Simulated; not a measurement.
# Polarity and tunnelling in Mg/AlN/TaN

Wanted: the change of resistance of Mg/AlN/TaN with the barrier's polarity. The lower electrode is Mg hcp(0001), the upper one TaN rock salt(111); the barrier is AlN zinc blende(111) (whole bilayers). In the first transport cell, after relaxation, the nearest pair of electrode and barrier is Mg–N at 2.44 Å, at a slant, at the lower face and Ta–Al at 3.14 Å, at a slant, at the upper one. All share a net of side 3.151 Å, which strains the lower electrode by -1.2 %, the upper one by +0.8 % and the barrier by +1.3 %, against typed lattice constants near PBE's. The first steps treat the bulk electrodes alone.

Program: an electronic-structure code. Level of theory: PBE DFT, plane waves, PAW files, in the first sound run; inputs show where later runs differ. Results are calculated unless marked as measured.

**1. Set-up**

The structure is hexagonal, space group P6_3/mmc (No. 194). Conventional cell: a = 3.151 Å, b = 3.151 Å, c = 5.234 Å, α = 90.00°, β = 90.00°, γ = 120.00°. Nearest to Mg lie 12 Mg at 3.15 to 3.19 Å.

**2. Layer spacing of the electrode, 2 atoms, electrode Mg hcp(0001)**

The electrode is held to the junction's net and relaxed along the normal; its spacing is used for the ideal lead layers.

Contents of input.yaml:

```yaml
crystal:
  lattice:
    - [3.151, 0.0, 0.0]
    - [-1.5755, 2.7288460473, 0.0]
    - [0.0, 0.0, 5.2344159875]
  atoms:
    - { symbol: Mg, position: [0.0, 0.0, 0.0] }
    - { symbol: Mg, position: [0.3333333333, 0.6666666667, 0.5] }
kpoints:
  mp_grid: { grid: [12, 12, 6] }
scf:
  occupations: { method: fermi_dirac, width: 0.1 }
  max_iter: 150
hamiltonian:
  xc: pbe
relax:
  f_tol: 0.01
  max_steps: 40
  cell: { fix: [a, b, angles] }
```

Launch:

```
$ dft run input.yaml --threads 4 --pin off --max-ram 10240MiB --backend cpu --events-out ev --progress --plain --runs-dir out
```

Numbers of over 12 decimals in the logs are rounded to 6 here.

The log of the run:

```text
Engine: dft, aarch64-unknown-linux-gnu
Pseudopotentials: kind: paw
Pseudopotential: Mg, paw, valence charge 10, recommended cutoff 420 eV (normal), Mg.paw
Functional definition: PBE
  parameter kappa = 0.804
  parameter beta = 0.066725
  exchange = pbe_x(kappa = kappa, mu = beta*pi^2/3)
  correlation = pbe_c(beta = beta)
Crystal: 2 atoms, lattice volume = 45.009 Å³
Basis set: ecut = 420 eV, 881 PW (Γ), exchange–correlation on 48×48×72 points (8 copies of the dense FFT grid, shifted against one another)
Bands: 14, of which v1, the nominal top of the filled ones, is band 10 counted from 1 (9 counted from 0)
Symmetry: 24 space group operations
Space group: P63/mmc (ITA 194), of the structure as read, at distance tolerance 3.6e-5 Å
k-points: 76 of 864
Non-local potential: Mg, projectors of the file, l = 0: 3, l = 1: 2, l = 2: 1
PAW form: soft (Blöchl's): semilocal exchange-correlation on the pseudo side does not see the compensation charge
PAW one-centre angular grid: Mg, 110 points (default); XC on 64 Gauss nodes
Initial density: superposition of atomic densities (neutral atoms: chi_scale 0, normalization atom), corrected by the library's trained network
Initial wavefunctions: pseudopotential atomic-orbital guess
Functional: x = pbe(κ = 0.804, μ = 0.219515), c = pbe(β = 0.066725)
SCF iter   1: F=—  HF=-3847.614386 eV  |F-HF|=—  |Δ(HF+E_count)|=         —  Δρ=7.70e-4  dr2=2.94e-4  ethr=1.77e-3  ⟨swp⟩=5.0  Hψ=5332  notcnv=0
preconditioner: auto → none  [metal: Δε(μ)=0.007 eV  Ē_g=7.008 eV  σ=0.100 eV  W_gap=0.02  n_scr=8 (ndim 8)  ℏωp=11.1 eV  f_vac=0.000  D(μ)=0.86/eV (n_scr^D=2)  sad-step TF]
SCF iter   2: F=—  HF=-3847.614025 eV  |F-HF|=—  |Δ(HF+E_count)|=   3.61e-4  Δρ=4.88e-4  dr2=1.17e-4  ethr=1.47e-6  ⟨swp⟩=2.1  Hψ=2253  notcnv=0
SCF iter   3: F=—  HF=-3847.614041 eV  |F-HF|=—  |Δ(HF+E_count)|=   1.60e-5  Δρ=2.19e-4  dr2=1.16e-5  ethr=5.84e-7  ⟨swp⟩=2.1  Hψ=1837  notcnv=0
SCF iter   4: F=—  HF=-3847.614065 eV  |F-HF|=—  |Δ(HF+E_count)|=   2.41e-5  Δρ=8.72e-5  dr2=1.79e-6  ethr=5.79e-8  ⟨swp⟩=2.7  Hψ=2037  notcnv=0
iter 5 did not close the SCF: its close was put off for the readings that it lacked (scf_convergence_deferred on its scf_iter line)
SCF iter   5: F=-3847.614064 eV  HF=-3847.614064 eV  |F-HF|=7.85e-9  |Δ(HF+E_count)|=   1.40e-6  Δρ=8.87e-6  dr2=1.58e-8  ethr=8.95e-9  ⟨swp⟩=2.0  Hψ=1739  notcnv=0
SCF iter   6: F=-3847.614064 eV  HF=-3847.614064 eV  |F-HF|=2.49e-9  |Δ(HF+E_count)|=  1.60e-10  Δρ=3.22e-6  dr2=2.17e-9  ethr=7.88e-11  ⟨swp⟩=2.0  Hψ=3344  notcnv=0
SCF 1 converged in 6 iterations: F = -3847.614064 eV  dr2 = 2.17e-9
  greatest PAW one-centre occupation: 1.000 electrons in one spin orbital (limit 2), on the Mg atom at site 1 (counted from 0), in its partial waves of l = 0
relax step   1: F+E_penalty+E_count = -3847.61406400 eV  Δ(F+E_penalty+E_count) = +0.000e0 eV  max|allowed force component| = 4.626e-17 eV/Å  Δτ_max = 0.0000 Å  P = +0.793 GPa  Ω = 45.009 Å³  fix = [a, b, alpha, beta, gamma]  reactions: a +1.537, b +1.537 GPa  (6 SCF iters, dr2 threshold 1.00e-7 eV, accepted)
Crystal: 2 atoms, lattice volume = 44.714 Å³
Initial density: handed on by an earlier stage of this run
Initial wavefunctions: those handed on with the density
iter 1 solved again at ethr=3.79e-8 eV; its pass at ethr=3.10e-3 eV (dr2=7.59e-6 eV) is discarded
SCF iter   1: F=—  HF=-3847.614848 eV  |F-HF|=—  |Δ(HF+E_count)|=         —  Δρ=1.14e-4  dr2=8.08e-6  ethr=3.79e-8  ⟨swp⟩=3.1  Hψ=7978  notcnv=0
preconditioner: auto → none  [metal: Δε(μ)=0.018 eV  Ē_g=7.033 eV  σ=0.100 eV  W_gap=0.04  n_scr=8 (ndim 8)  ℏωp=11.1 eV  f_vac=0.000  D(μ)=0.83/eV (n_scr^D=2)]
SCF iter   2: F=—  HF=-3847.614864 eV  |F-HF|=—  |Δ(HF+E_count)|=   1.55e-5  Δρ=5.19e-5  dr2=1.62e-6  ethr=3.79e-8  ⟨swp⟩=1.0  Hψ=1064  notcnv=0
SCF iter   3: F=-3847.614863 eV  HF=-3847.614863 eV  |F-HF|=4.87e-10  |Δ(HF+E_count)|=   1.20e-6  Δρ=2.26e-6  dr2=2.07e-9  ethr=1.00e-9  ⟨swp⟩=3.6  Hψ=4120  notcnv=0
SCF 2 converged in 3 iterations: F = -3847.614863 eV  dr2 = 2.07e-9
relax step   2: F+E_penalty+E_count = -3847.61486257 eV  Δ(F+E_penalty+E_count) = -7.986e-4 eV  max|allowed force component| = 3.701e-17 eV/Å  Δτ_max = 0.0000 Å  P = +1.037 GPa  Ω = 44.714 Å³  energy of the carried Pulay correction = +6.094e-6 eV  fix = [a, b, alpha, beta, gamma]  reactions: a +1.634, b +1.634 GPa  (3 SCF iters, dr2 threshold 2.00e-7 eV, accepted)
Crystal: 2 atoms, lattice volume = 44.628 Å³
iter 1 solved again at ethr=3.03e-9 eV; its pass at ethr=3.10e-3 eV (dr2=6.05e-7 eV) is discarded
SCF iter   1: F=—  HF=-3847.614889 eV  |F-HF|=—  |Δ(HF+E_count)|=         —  Δρ=3.21e-5  dr2=6.07e-7  ethr=3.03e-9  ⟨swp⟩=3.1  Hψ=8008  notcnv=0
preconditioner: auto → none  [metal: Δε(μ)=0.021 eV  Ē_g=7.040 eV  σ=0.100 eV  W_gap=0.05  n_scr=8 (ndim 8)  ℏωp=11.1 eV  f_vac=0.000  D(μ)=0.83/eV (n_scr^D=2)]
SCF iter   2: F=—  HF=-3847.614905 eV  |F-HF|=—  |Δ(HF+E_count)|=   1.60e-5  Δρ=1.49e-5  dr2=1.27e-7  ethr=3.03e-9  ⟨swp⟩=1.4  Hψ=1118  notcnv=0
SCF iter   3: F=-3847.614905 eV  HF=-3847.614905 eV  |F-HF|=4.87e-11  |Δ(HF+E_count)|=   1.12e-7  Δρ=8.89e-7  dr2=3.35e-10  ethr=3.13e-10  ⟨swp⟩=4.1  Hψ=3103  notcnv=0
SCF 3 converged in 3 iterations: F = -3847.614905 eV  dr2 = 3.35e-10
relax step   3: F+E_penalty+E_count = -3847.61490498 eV  Δ(F+E_penalty+E_count) = -4.241e-5 eV  max|allowed force component| = 7.286e-17 eV/Å  Δτ_max = 0.0000 Å  P = +1.111 GPa  Ω = 44.628 Å³  energy of the carried Pulay correction = +7.896e-6 eV  fix = [a, b, alpha, beta, gamma]  reactions: a +1.663, b +1.663 GPa  (3 SCF iters, dr2 threshold 6.27e-8 eV, accepted)
Initial wavefunctions: pseudopotential atomic-orbital guess (no wavefunctions were taken with the density)
iter 1 solved again at ethr=2.86e-8 eV; its pass at ethr=3.10e-3 eV (dr2=5.72e-6 eV) is discarded
SCF iter   1: F=—  HF=-3847.614880 eV  |F-HF|=—  |Δ(HF+E_count)|=         —  Δρ=2.83e-6  dr2=1.25e-9  ethr=2.86e-8  ⟨swp⟩=3.5  Hψ=8396  notcnv=0
SCF iter   2: F=—  HF=-3847.614897 eV  |F-HF|=—  |Δ(HF+E_count)|=   1.65e-5  Δρ=1.63e-6  dr2=1.89e-10  ethr=6.27e-12  ⟨swp⟩=2.8  Hψ=2204  notcnv=0
SCF iter   3: F=—  HF=-3847.614897 eV  |F-HF|=—  |Δ(HF+E_count)|=  2.93e-10  Δρ=5.93e-7  dr2=2.54e-11  ethr=1.00e-12  ⟨swp⟩=2.0  Hψ=1683  notcnv=0
SCF iter   4: F=-3847.614897 eV  HF=-3847.614897 eV  |F-HF|=3.18e-12  |Δ(HF+E_count)|=  7.82e-11  Δρ=8.48e-8  dr2=5.06e-13  ethr=1.00e-12  ⟨swp⟩=5.0  Hψ=3879  notcnv=0
SCF 4 converged in 4 iterations: F = -3847.614897 eV  dr2 = 5.06e-13
relax step   4: F+E_penalty+E_count = -3847.61489657 eV  Δ(F+E_penalty+E_count) = +8.409e-6 eV  max|allowed force component| = 7.286e-17 eV/Å  Δτ_max = 0.0000 Å  P = +1.112 GPa  Ω = 44.628 Å³  fix = [a, b, alpha, beta, gamma]  reactions: a +1.663, b +1.663 GPa  stress off target by 8.79e-3 GPa on what of the cell is left free  SCF on the basis re-selected at this cell (its energy is not comparable with the rows above)  (4 SCF iters)
basis re-selected at this cell: Δ(F+E_penalty+E_count) = +8.409e-6 eV, ΔP = +0.000 GPa vs the last step (what re-selecting the basis moved, of the pressure what is left beyond the Pulay correction that the steps carried, after the strain that the cell walked since its last selection, with what the two solves' SCF thresholds leave and, on support functions, any second-order correction that the steps lacked; it is no m [...]
SCF converged after 4 iterations
Free energy (F): -3847.614897 eV
Harris-Foulkes:  -3847.614897 eV  (|F-HF|=3.18e-12)
Internal energy: -3847.588079 eV  (E = F + TS)
E sigma→0 (E₀):  -3847.601488 eV
Entropy (-TS):   -0.026818 eV (-13.409 meV/atom)
Fermi energy:    5.871125 eV
--- Per-component energies (eV) ---
  E_band       = -709.690871
  E_kinetic    = 150.049953
  E_local      = -3218.379884  (includes V_loc(G=0)·N_el)
  E_nonlocal   = 191.374238
  E_hartree    = 1148.541699
  E_xc         = -57.057354
  E_vxc        = -73.615828  (∫ρ·V_xc dr)
  E_paw        = -584.891476  (= ΣΔE_a)
  E_vpaw       = -56.202757  (= ΣTr[D̂ρ^β])
  E_aug_tail   = -0.000006  (compensation charges beyond the density's cutoff)
  E_ewald      = -1477.225250
  E_smearing   = -0.026818  (= −TS)
  E_closure    = 0.000000  (closes the sum)
  Σ components = -3847.614897   (vs F -3847.614897, Δ=0.00e0)
--- Forces (eV/Å), atoms counted from 1 ---
  atom   1  Mg     0.00000000    -0.00000000     0.00000000
  atom   2  Mg    -0.00000000     0.00000000    -0.00000000
  max |Σ_I F_I| component: 4.63e-18 eV/Å
--- Stress (GPa, compression-positive) ---
        1.662903      -0.000000       0.000000
        0.000000       1.662903      -0.000000
        0.000000      -0.000000       0.008794
  P = ⅓ Tr σ = 1.1115 GPa (11.115 kbar)
--- Relaxed structure (3 steps of the walk, 3 accepted, 1 SCFs on fresh bases) ---
  F+E_penalty+E_count = -3847.61489657 eV   max|allowed force component| = 7.286e-17 eV/Å   (the final SCF, on the basis selected at the relaxed cell)
  cell:  # Å, volume = 44.6276 Å³
    - [3.151000, 0, 0]
    - [-1.575500, 2.728846, 0]
    - [0, 0, 5.190108]
  atoms:
    - { symbol: Mg, position: [9.251858539620032e-18, -5.0885221963063393e-17, 0] }
    - { symbol: Mg, position: [0.333333, 0.666667, 0.500000] }
```

Elapsed: 2 s, on 4 threads of Arm Neoverse V1, shared host; peak memory 0.33 GiB.

The steps of the relaxation:

```
step  energy less that of the first step (eV)  largest force component (eV/Å)  pressure (GPa)  volume (Å³)
   1                                   0.0000                          0.0000            0.79        45.01
   2                                  -0.0008                          0.0000            1.04        44.71
   3                                  -0.0008                          0.0000            1.11        44.63
  4*                                  -0.0008                          0.0000            1.11        44.63
```

Relaxation steps marked * repeat the geometry before them on a plane-wave basis chosen anew for their cell, so energy and pressure can jump there.

Forces are held to the 24 operations that the run works with; a distortion that breaks them can't arise in this run.

```
conventional cell, symmetrised  before  after  change
                         a (Å)   3.151  3.151  -0.0 %
                         b (Å)   3.151  3.151  -0.0 %
                         c (Å)   5.234  5.190  -0.8 %
              volume (Å³/atom)   22.50  22.31  -0.8 %
```

The relaxed structure:

```
Mg
1.0
     3.15100    0.00000    0.00000
    -1.57550    2.72885    0.00000
     0.00000    0.00000    5.19011
Mg
2
Direct
  0.00000 0.00000 0.00000
  0.33333 0.66667 0.50000
```

This step gave:

* free energy: -3847.6149 eV
* Fermi energy: 5.871 eV
* pressure: 1.112 GPa

**3. The strained electrode, 6 atoms, electrode TaN rock salt(111)**

System of this step: TaN. The structure is trigonal, space group R-3m (No. 166). Conventional cell: a = 3.151 Å, b = 3.151 Å, c = 7.612 Å, α = 90.00°, β = 90.00°, γ = 120.00°. Nearest to Ta lie 6 N at 2.22 Å. Nearest to N lie 6 Ta at 2.22 Å. Farther neighbours and most contacts between anions are not listed.

The electrode is held to the junction's net and relaxed along the normal; its spacing is used for the ideal lead layers.

input.yaml, the sections that differ from step 2:

```yaml
crystal:
  lattice:
    - [3.151, 0.0, 0.0]
    - [-1.5755, 2.7288460473, 0.0]
    - [0.0, 0.0, 7.6117902424]
  atoms:
    - { symbol: Ta, position: [0.0, 0.0, 0.0] }
    - { symbol: "N", position: [0.3333333333, 0.6666666667, 0.1666666667] }
    - { symbol: Ta, position: [0.6666666667, 0.3333333333, 0.3333333333] }
    - { symbol: "N", position: [0.0, 0.0, 0.5] }
    - { symbol: Ta, position: [0.3333333333, 0.6666666667, 0.6666666667] }
    - { symbol: "N", position: [0.6666666667, 0.3333333333, 0.8333333333] }
kpoints:
  mp_grid: { grid: [12, 12, 4] }
# scf, hamiltonian, relax: as in step 2
```

The log of the run:

```text
[...]
Crystal: 6 atoms, lattice volume = 65.451 Å³
Basis set: ecut = 420 eV, 1261 PW (Γ), exchange–correlation on 48×48×108 points (8 copies of the dense FFT grid, shifted against one another)
Bands: 33, of which v1, the nominal top of the filled ones, is band 27 counted from 1 (26 counted from 0)
Symmetry: 36 space group operations
[...]
k-points: 69 of 576
[...]
SCF iter   1: F=—  HF=-30953.785812 eV  |F-HF|=—  |Δ(HF+E_count)|=         —  Δρ=1.74e-3  dr2=7.31e-4  ethr=1.77e-3  ⟨swp⟩=5.5  Hψ=20101  notcnv=0  defer=13
automatic band count: the SCF goes on with 39 bands, as 33 were too few: the levels above may hold too much charge
[...]
SCF iter   2: F=—  HF=-30953.785904 eV  |F-HF|=—  |Δ(HF+E_count)|=   9.16e-5  Δρ=9.98e-4  dr2=2.21e-4  ethr=1.35e-6  ⟨swp⟩=2.0  Hψ=5129  notcnv=0  defer=13
[...]
SCF iter   6: F=-30953.786308 eV  HF=-30953.786308 eV  |F-HF|=1.78e-10  |Δ(HF+E_count)|=   1.16e-8  Δρ=1.00e-6  dr2=2.87e-10  ethr=3.89e-11  ⟨swp⟩=2.1  Hψ=7936  notcnv=0
SCF 1 converged in 6 iterations: F = -30953.786308 eV  dr2 = 2.87e-10
[...]
relax step   1: F+E_penalty+E_count = -30953.78630757 eV  Δ(F+E_penalty+E_count) = +0.000e0 eV  max|allowed force component| = 5.758e-27 eV/Å  Δτ_max = 0.0000 Å  P = -3.936 GPa  Ω = 65.451 Å³  fix = [a, b, alpha, beta, gamma]  reactions: a -4.377, b -4.377 GPa  (6 SCF iters, dr2 threshold 1.00e-7 eV, accepted)
Crystal: 6 atoms, lattice volume = 64.759 Å³
Bands: 39, of which v1, the nominal top of the filled ones, is band 27 counted from 1 (26 counted from 0)
[...]
SCF iter   6: F=-30953.791629 eV  HF=-30953.791629 eV  |F-HF|=1.42e-10  |Δ(HF+E_count)|=   2.26e-9  Δρ=7.08e-7  dr2=3.22e-10  ethr=1.97e-11  ⟨swp⟩=1.2  Hψ=7015  notcnv=0
SCF 2 converged in 6 iterations: F = -30953.791629 eV  dr2 = 3.22e-10
relax step   2: F+E_penalty+E_count = -30953.79162861 eV  Δ(F+E_penalty+E_count) = -5.321e-3 eV  max|allowed force component| = 1.784e-26 eV/Å  Δτ_max = 0.0000 Å  P = -0.481 GPa  Ω = 64.759 Å³  energy of the carried Pulay correction = +2.125e-3 eV  fix = [a, b, alpha, beta, gamma]  reactions: a -1.537, b -1.537 GPa  (6 SCF iters, dr2 threshold 6.00e-7 eV, accepted)
Crystal: 6 atoms, lattice volume = 65.000 Å³
[...]
SCF iter   6: F=-30953.792076 eV  HF=-30953.792076 eV  |F-HF|=3.64e-12  |Δ(HF+E_count)|=  3.42e-10  Δρ=2.47e-7  dr2=2.77e-11  ethr=4.19e-12  ⟨swp⟩=1.0  Hψ=6813  notcnv=0
SCF 3 converged in 6 iterations: F = -30953.792076 eV  dr2 = 2.77e-11
relax step   3: F+E_penalty+E_count = -30953.79207597 eV  Δ(F+E_penalty+E_count) = -4.474e-4 eV  max|allowed force component| = 5.636e-27 eV/Å  Δτ_max = 0.0000 Å  P = -1.708 GPa  Ω = 65.000 Å³  energy of the carried Pulay correction = +1.382e-3 eV  fix = [a, b, alpha, beta, gamma]  reactions: a -2.542, b -2.542 GPa  (6 SCF iters, dr2 threshold 6.00e-7 eV, accepted)
[...]
relax step   4: F+E_penalty+E_count = -30953.79084972 eV  Δ(F+E_penalty+E_count) = +1.226e-3 eV  max|allowed force component| = 6.861e-28 eV/Å  Δτ_max = 0.0000 Å  P = -1.740 GPa  Ω = 65.000 Å³  fix = [a, b, alpha, beta, gamma]  reactions: a -2.560, b -2.560 GPa  stress off target by 9.90e-2 GPa on what of the cell is left free  SCF on the basis re-selected at this cell (its energy is not comparable with the rows above)  (8 SCF iters)
[...]
relax step   5: F+E_penalty+E_count = -30953.79089773 eV  Δ(F+E_penalty+E_count) = -4.801e-5 eV  max|allowed force component| = 3.886e-27 eV/Å  Δτ_max = 0.0000 Å  P = -1.668 GPa  Ω = 64.986 Å³  energy of the carried Pulay correction = +4.354e-5 eV  fix = [a, b, alpha, beta, gamma]  reactions: a -2.502, b -2.502 GPa  (6 SCF iters, dr2 threshold 2.45e-8 eV, accepted)
[...]
SCF iter   1: F=—  HF=-30953.790767 eV  |F-HF|=—  |Δ(HF+E_count)|=         —  Δρ=2.99e-6  dr2=7.03e-10  ethr=4.47e-8  ⟨swp⟩=3.4  Hψ=17689  notcnv=0
eigensolver tolerance schedule: the retry pair's looser diagonalisation over-reported the residual by 34371.64 of it (diagonalisation noise at 0.98 of the residual, at the tolerance the schedule requests for it); recorded, not acted on — ethr = c·dr2/N_el stays at c = 1.0e-1
SCF iter   2: F=—  HF=-30953.790820 eV  |F-HF|=—  |Δ(HF+E_count)|=   5.28e-5  Δρ=1.91e-6  dr2=2.77e-10  ethr=1.30e-12  ⟨swp⟩=3.5  Hψ=6375  notcnv=0
[...]
SCF iter   7: F=-30953.790820 eV  HF=-30953.790820 eV  |F-HF|=0.00e0  |Δ(HF+E_count)|=  1.46e-11  Δρ=2.83e-10  dr2=3.58e-17  ethr=1.00e-12  ⟨swp⟩=1.0  Hψ=5658  notcnv=0
SCF 6 converged in 7 iterations: F = -30953.790820 eV  dr2 = 3.58e-17
relax step   6: F+E_penalty+E_count = -30953.79082018 eV  Δ(F+E_penalty+E_count) = +7.755e-5 eV  max|allowed force component| = 1.779e-28 eV/Å  Δτ_max = 0.0000 Å  P = -1.669 GPa  Ω = 64.986 Å³  fix = [a, b, alpha, beta, gamma]  reactions: a -2.502, b -2.502 GPa  stress off target by 3.39e-3 GPa on what of the cell is left free  SCF on the basis re-selected at this cell (its energy is not comparable with the rows above)  (7 SCF iters)
[...]
SCF converged after 7 iterations
Free energy (F): -30953.790820 eV
[...]
Internal energy: -30953.711209 eV  (E = F + TS)
E sigma→0 (E₀):  -30953.751015 eV
Entropy (-TS):   -0.079611 eV (-13.268 meV/atom)
Fermi energy:    21.270019 eV
[...]
--- Stress (GPa, compression-positive) ---
       -2.501733       0.000000       0.000000
        0.000000      -2.501733      -0.000000
        0.000000      -0.000000      -0.003386
  P = ⅓ Tr σ = -1.6690 GPa (-16.690 kbar)
--- Relaxed structure (4 steps of the walk, 4 accepted, 2 SCFs on fresh bases) ---
[...]
cell:  # Å, volume = 64.9858 Å³
    - [3.151000, 0, 0]
    - [-1.575500, 2.728846, 0]
    - [0, 0, 7.557723]
  atoms:
    - { symbol: Ta, position: [0, 0, 0] }
    - { symbol: N, position: [0.333333, 0.666667, 0.166667] }
    - { symbol: Ta, position: [0.666667, 0.333333, 0.333333] }
    - { symbol: N, position: [0, 0, 0.5] }
    - { symbol: Ta, position: [0.333333, 0.666667, 0.666667] }
    - { symbol: N, position: [0.666667, 0.333333, 0.833333] }
```

The job ended after 12 s (4 threads; peak memory 0.46 GiB; 46 s of CPU time).

Step by step:

```
step  energy less that of the first step (eV)  largest force component (eV/Å)  pressure (GPa)  volume (Å³)
   1                                   0.0000                          0.0000           -3.94        65.45
   2                                  -0.0053                          0.0000           -0.48        64.76
   3                                  -0.0058                          0.0000           -1.71        65.00
  4*                                  -0.0045                          0.0000           -1.74        65.00
   5                                  -0.0046                          0.0000           -1.67        64.99
  6*                                  -0.0045                          0.0000           -1.67        64.99
```

Relaxation steps marked * repeat the geometry before them on a plane-wave basis chosen anew for their cell, so energy and pressure can jump there.

The run keeps the 36 symmetry operations that it works with, so distortions that break them were not tested.

```
conventional cell, symmetrised  before  after  change
                         a (Å)   3.151  3.151  -0.0 %
                         b (Å)   3.151  3.151  -0.0 %
                         c (Å)   7.612  7.558  -0.7 %
              volume (Å³/atom)   10.91  10.83  -0.7 %
```

Final coordinates:

```cif
data_structure
_symmetry_space_group_name_H-M 'P 1'
_symmetry_Int_Tables_number 1
_cell_length_a 3.1510
_cell_length_b 3.1510
_cell_length_c 7.5577
_cell_angle_alpha 90.000
_cell_angle_beta 90.000
_cell_angle_gamma 120.000
_cell_volume 64.99
loop_
_atom_site_label
_atom_site_type_symbol
_atom_site_fract_x
_atom_site_fract_y
_atom_site_fract_z
_atom_site_occupancy
Ta1 Ta 0.00000 0.00000 0.00000 1
N2 N 0.33333 0.66667 0.16667 1
Ta3 Ta 0.66667 0.33333 0.33333 1
N4 N 0.00000 0.00000 0.50000 1
Ta5 Ta 0.33333 0.66667 0.66667 1
N6 N 0.66667 0.33333 0.83333 1
```

This step gave:

```
free energy  : -30953.7908 eV
Fermi energy : 21.27 eV
pressure     : -1.669 GPa
```

The cell shrank by 0.7 % in volume.

(Continued in part 2 of 6.)

[Logs are printed without paths, hosts, clocks, repeated set-up lines and the standing remarks that a program may print on its own settings, such as how far it seeks lower states.]

[Hosts, paths, dates, database ids (printed as entryN), source tags and the programs' standing remarks are cut or masked in the printed files.]
